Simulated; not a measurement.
Computed with DFT PBE, scalar-relativistic, plane waves, PAW. Settings: cutoff 420 eV, Γ-centred meshes spaced at most about 0.3 Å⁻¹, and about 0.25 Å⁻¹ or finer for metals (2π included), Gaussian smearing. No spin polarisation.

Temperature and zero-point effects are left out.

Two forms of Be2S were relaxed alike.

A.

```cif
data_structure
_symmetry_space_group_name_H-M 'Pnma'
_symmetry_Int_Tables_number 62
_cell_length_a 3.3291
_cell_length_b 3.2379
_cell_length_c 16.7566
_cell_angle_alpha 90.000
_cell_angle_beta 90.000
_cell_angle_gamma 90.000
_cell_volume 180.62
loop_
_atom_site_label
_atom_site_type_symbol
_atom_site_symmetry_multiplicity
_atom_site_Wyckoff_symbol
_atom_site_fract_x
_atom_site_fract_y
_atom_site_fract_z
_atom_site_occupancy
Be1 Be 4 c 0.23485 0.75000 0.19093 1
Be2 Be 4 c 0.76514 0.75000 0.70308 1
S1 S 4 c 0.26515 0.25000 0.88164 1
```

B.

```cif
data_structure
_symmetry_space_group_name_H-M 'C2/m'
_symmetry_Int_Tables_number 12
_cell_length_a 5.5276
_cell_length_b 3.9074
_cell_length_c 8.3916
_cell_angle_alpha 90.000
_cell_angle_beta 91.974
_cell_angle_gamma 90.000
_cell_volume 181.14
loop_
_atom_site_label
_atom_site_type_symbol
_atom_site_symmetry_multiplicity
_atom_site_Wyckoff_symbol
_atom_site_fract_x
_atom_site_fract_y
_atom_site_fract_z
_atom_site_occupancy
Be1 Be 4 i 0.11585 0.00000 0.20963 1
Be2 Be 4 e 0.25000 0.25000 0.00000 1
S1 S 4 i 0.76031 0.00000 0.26588 1
```

Question: Which would you expect to be lower, and how large is the difference?

Answer: A is lower, by 203 meV/atom. A has space group Pnma (No. 62), 15.1 Å³/atom and no gap on its mesh; B has space group C2/m (No. 12), 15.1 Å³/atom and no gap. Counting S atoms around Be (those within 1.25 times the shortest such distance or 1.15 times the sum of covalent radii; the shortest distance is added where it is long for a bond; a slash parts the counts of unlike sites), A has Be 2 and B has Be 2 from 2.4 Å/3. In A, Be on its first site has 2 S at 2.06 Å, 6 Be at 2.33–2.40 Å and 2 Be at 2.59 Å; around Be on its second site lie 2 S at 2.15 Å and 8 Be at 2.29–2.40 Å; S has 4 Be at 2.06–2.15 Å. In B, around Be on a site of symmetry m lie 3 S at 2.04–2.16 Å and 2 Be at 2.17 Å; around Be on a site of symmetry -1 lie 2 Be at 1.95 Å, 2 Be at 2.17 Å and 2 S at 2.43 Å; S is surrounded by 3 Be at 2.04–2.16 Å and 2 Be at 2.43 Å. Both come from invented guesses.

No dispersion correction is applied, so the spacing and binding between layers, chains or molecules are poorly described (Pnma, C2/m), and this can change margins and order among such cells. Cells relaxed within their symmetry can be saddle points.

A is clearly preferred over B among these two cells, and since both have the same volume per atom, packing density does not explain it. Sulfide formation uses only half of the beryllium valence electrons, and the rest must be held in Be–Be bonding, which fits the absence of a gap in both forms. A spreads these electrons over a network of many Be–Be contacts inside sulfur-faced slabs, as suits an electron-poor metal with accessible 2p orbitals. B concentrates them in fewer, shorter contacts. Its 1.95 Å distance is well below that in beryllium metal and suggests a compressed chain, whose atoms have only weak contacts to sulfur at 2.43 Å. This less even sharing of electrons and sulfur is probably what costs B its energy, although differences in attraction between the slabs could alter the margin. The ranking does not show that Be2S can exist as a compound: separation into beryllium metal and the well-known, wide-gap BeS is the obvious competing outcome, and it was not tested.
